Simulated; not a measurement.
## Kick test of a cell of LaSb

The cell was reached from a generator's guess, though it ends in a space group that the Crystallography Open Database lists for this formula.

All numbers below come from DFT PBE, scalar-relativistic, plane waves, PAW. Settings: cutoff 420 eV, Γ-centred mesh 14×14×14 on the computed 2-atom cell, Gaussian smearing of 0.10 eV; no spin polarisation.

The cell below (2 atoms, space group Fm-3m (No. 225)) is relaxed within its symmetry.

```yaml
crystal:
  lattice:
    - [0.00000, 3.27468, 3.27468]
    - [3.27468, 0.00000, 3.27468]
    - [3.27468, 3.27468, 0.00000]
  atoms:
    - { symbol: La, position: [0.00000, 0.00000, 0.00000] }
    - { symbol: Sb, position: [0.50000, 0.50000, 0.50000] }
```

For the test a repeat of it with 8 atoms (edges 4.63, 8.02, 8.02 Å) was strained at random (σ = 1.5 % a component), the atoms were moved at random (σ = 0.05 Å), and all was relaxed again on a coarse 6×4×4 mesh (in the run’s order of axes) with 0.20 eV smearing, with no symmetry imposed.

Spin–orbit coupling, which can matter for Sb, is left out.

Question: Is the structure stable against such a distortion?

Answer: It returns, within 1 meV/atom of the unmoved cell on that mesh and with the same symmetry when read at 0.1 Å. No instability shows in this cell; modes of other wave vectors, which need another repeat, aren't tested.

Wall-clock times, where recorded: PBE single point (8 atoms), 14 s; PBE cell relaxation (2 runs, 2 to 8 atoms), 15 s to 3.4 min each. They ran on one thread of AMD EPYC 9R45 (Zen 5). Launch command: `dft run input.yaml --threads 1 --pin off --max-ram 2560MiB --backend cpu --events-out ev --progress --plain --runs-dir out`. This isn't a like-for-like benchmark. The hosts were shared, and the program was a development build.
